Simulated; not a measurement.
Level of theory: DFT PBE, scalar-relativistic, plane waves, PAW. All cells share a 420 eV cutoff and Γ-centred k meshes spaced at most about 0.3 Å⁻¹ (about 0.25 or finer for metals, 2π included). No spin polarisation.

Each guess is relaxed in cell and atoms at zero pressure, on a coarse mesh first where it starts far from rest and then on a converged one. The steps can't lower the symmetry of the start, but it can rise. Energies are static (0 K, no zero-point motion).

Two unrelaxed guesses for La4HfO:

A.

```yaml
crystal:
  lattice:
    - [0.00000, 4.29321, 4.29321]
    - [4.29321, 0.00000, 4.29321]
    - [4.29321, 4.29321, 0.00000]
  atoms:
    - { symbol: La, position: [0.86994, 0.37669, 0.37669] }
    - { symbol: La, position: [0.37669, 0.37669, 0.37669] }
    - { symbol: La, position: [0.37669, 0.86994, 0.37669] }
    - { symbol: La, position: [0.37669, 0.37669, 0.86994] }
    - { symbol: Hf, position: [0.75000, 0.75000, 0.75000] }
    - { symbol: O, position: [0.00000, 0.00000, 0.00000] }
```

B.

```yaml
crystal:
  lattice:
    - [4.55828, 0.00000, 0.00000]
    - [0.00000, 4.55828, 0.00000]
    - [0.00000, 0.00000, 6.45282]
  atoms:
    - { symbol: La, position: [0.50000, 0.00000, 0.74647] }
    - { symbol: La, position: [0.00000, 0.50000, 0.25353] }
    - { symbol: La, position: [0.50000, 0.00000, 0.25353] }
    - { symbol: La, position: [0.00000, 0.50000, 0.74647] }
    - { symbol: Hf, position: [0.00000, 0.00000, 0.00000] }
    - { symbol: O, position: [0.50000, 0.50000, 0.50000] }
```

Question: Do they relax into the same structure? If not, which is lower?

Answer: No. B ends lower, by 0.86 eV/atom. A: F-43m at 26.4 Å³/atom → F-43m at 29.7 Å³/atom; B: P4/mmm at 22.3 Å³/atom → P4/mmm at 28.6 Å³/atom. Counting Hf or La atoms around O (for each partner element, those within 1.25 times its shortest distance or 1.15 times the sum of covalent radii, where it is the nearest in units of that sum or under 1.3; the shortest distance is added where it is long for a bond), the end of A has O 12 from 3.7 Å and the end of B has O 8. End of A. Conventional cell: a = 8.933 Å. La is surrounded by 6 La at 3.12–3.20 Å, 3 Hf at 3.70 Å and 3 O at 3.71 Å; Hf has 12 La at 3.70 Å and 4 O at 3.87 Å; around O lie 12 La at 3.71 Å and 4 Hf at 3.87 Å. End of B. Conventional cell: a = 4.934 Å, c = 7.058 Å. Around La lie 2 O at 2.92 Å, 1 La at 3.14 Å, 2 Hf at 3.15 Å, 4 La at 3.49 Å and 1 La at 3.92 Å; around Hf lie 8 La at 3.15 Å; O is surrounded by 8 La at 2.92 Å.

Ends held by symmetry can be saddle points. Neither end is the lowest form computed: that has space group P4/mmm (No. 123) and lies 0.36 eV/atom below the better end. These runs have no spin–orbit coupling, which can matter for Hf. Some candidate types were left out of the draw beforehand, so a known form may be missing.
